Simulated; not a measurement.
## Two states of VO2

```yaml
crystal:
  lattice:
    - [4.51744, 0.00000, 0.00000]
    - [0.00000, 4.51744, 0.00000]
    - [0.00000, 0.00000, 2.96955]
  atoms:
    - { symbol: V, position: [0.00000, 0.00000, 0.00000] }
    - { symbol: V, position: [0.50000, 0.50000, 0.50000] }
    - { symbol: O, position: [0.30400, 0.30400, 0.00000] }
    - { symbol: O, position: [0.69600, 0.69600, 0.00000] }
    - { symbol: O, position: [0.80400, 0.19600, 0.50000] }
    - { symbol: O, position: [0.19600, 0.80400, 0.50000] }
```

Method: r2SCAN, with U_eff = 6.41 eV on V d (all-electron-ortho-atomic projectors); PAW, plane waves to 500 eV, 5×5×8 Γ-centred mesh, fermi-dirac occupations (width 0.0828 eV), atoms fixed.

State A: V1 up, V2 up (collinear spin). State B: V1 up, V2 down (collinear spin).

Problem. Which state is lower, and how do they differ?

Solution. State A is lower by 8.0 meV an atom at zero smearing.

| state | free energy (meV/atom) | largest moment in a small sphere (μB) | net moment (μB/cell) | gap on mesh (eV) | pressure (GPa) | largest force (eV/Å) |
| --- | --- | --- | --- | --- | --- | --- |
| A | 0.0 | 0.93 | 2.00 | 1.67 | -0.7 | 0.49 |
| B | 8.0 | 0.88 | 0.00 | 2.15 | -0.8 | 0.51 |

Origin: a known structure type with other elements, at an estimated volume, so it need not be a known compound. Caveats: an odd or shifted mesh can miss the band edges, so this level's true gap may be smaller.

Run times: of two timed runs behind this (inputs of 6 atoms), the shorter took 53 s of wall time and the longer 60 s, on one thread (processor not recorded). The program was a development build.
